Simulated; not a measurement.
Method: DFT PBE, scalar-relativistic, plane waves, PAW. All cells share a 420 eV cutoff and Γ-centred k meshes spaced about 0.3 Å⁻¹ or finer (0.25 for metals, 2π included). No spin polarisation in the final relaxations.

Each of these unrelaxed guesses is relaxed in cell and atoms within its symmetry. A guess keeps its type if space group and coordination stay and the shape of the cell changes little (axis ratios within about 15 %, angles within 6°); the volume may change.

1. SnGe2

```
Sn Ge
1.0
     4.13000    0.00000    0.00000
    -2.06500    3.57668    0.00000
     0.00000    0.00000   10.13000
Sn Ge
2 4
Direct
  0.00000 0.00000 0.87500
  0.00000 0.00000 0.12500
  0.33333 0.66667 0.79170
  0.66667 0.33333 0.20830
  0.33333 0.66667 0.54170
  0.66667 0.33333 0.45830
```

2. Ta2PbO3

```
Ta Pb O
1.0
     4.08445    0.00000    0.00000
    -2.04222    3.53723    0.00000
     0.00000    0.00000    6.49384
Ta Pb O
2 1 3
Direct
  0.33333 0.66667 0.72526
  0.33333 0.66667 0.26339
  0.00000 0.00000 0.54066
  0.66667 0.33333 0.48513
  0.66667 0.33333 0.05273
  0.00000 0.00000 0.93283
```

3. ZnCd3Se3S

```
Zn Cd Se S
1.0
     4.17000    2.40755    3.40667
    -4.17000    2.40755    3.40667
     0.00000   -4.81510    3.40667
Zn Cd Se S
1 3 3 1
Direct
  0.00000 0.00000 0.00000
  0.50000 0.00001 0.50000
  0.00001 0.50000 0.50000
  0.50000 0.50000 0.00001
  0.25000 0.75001 0.25000
  0.75001 0.25000 0.25000
  0.25000 0.25000 0.75001
  0.75000 0.75000 0.75000
```

4. SiSn5

```
Si Sn
1.0
     5.40000    0.00000    0.00000
    -2.70000    4.67654    0.00000
     0.00000    0.00000    5.87000
Si Sn
1 5
Direct
  0.00000 0.00000 0.00000
  0.33333 0.66667 0.00000
  0.33333 0.66667 0.50000
  0.00000 0.00000 0.50000
  0.66667 0.33333 0.00000
  0.66667 0.33333 0.50000
```

Q: Which keep their type?

A: Guesses 1, 3 and 4 keep their type.

```csv
guess,kept,start group,end group,V start (Å³/atom),V end,"b/a and c/a, end over start",nearest neighbours start,nearest neighbours end
1,yes,P-3m1,P-3m1,24.9,28.0,"1.00, 1.00","Ge 4, Sn 4","Ge 4, Sn 4"
2,no,P3m1,P-6m2,15.6,15.2,-,"O 3/7, Pb 7, Ta 10","O 3/12, Pb 18, Ta 3"
3,yes,R3m,R3m,25.7,27.1,"1.00, 0.99","Cd 4, S 4, Se 4, Zn 4","Cd 4, S 4, Se 4, Zn 4"
4,yes,P6/mmm,P6/mmm,24.7,26.4,"1.00, 1.01","Si 8, Sn 8","Si 8, Sn 8"
```

Neighbours count within 15 % of an atom's shortest distance; end groups are read at 0.02 Å (0.05 Å in metals).

Spin–orbit coupling, which can matter for Pb and Ta, is left out. With atoms moved at random, Ta2PbO3 P-6m2 (by 134 meV/atom) fell into a lower structure; SiSn5 P6/mmm went lower on a coarse mesh, which no converged run confirmed; SnGe2 P-3m1 and ZnCd3Se3S R3m came back.

In counts of neighbours, a slash parts the counts of unlike sites.

Cost: 8 of the runs behind this (inputs of 6 to 8 atoms; 1 unconverged or failed) lasted 4.1 s to 7.5 min of wall time each (median 36 s), on one thread of various AMD EPYC and Intel Xeon processors. Launch command: `dft run input.yaml --threads 1 --pin off --max-ram 2560MiB --backend cpu --events-out ev --progress --plain --runs-dir out`. The hosts were shared, so the times are rough. The program was a development build.
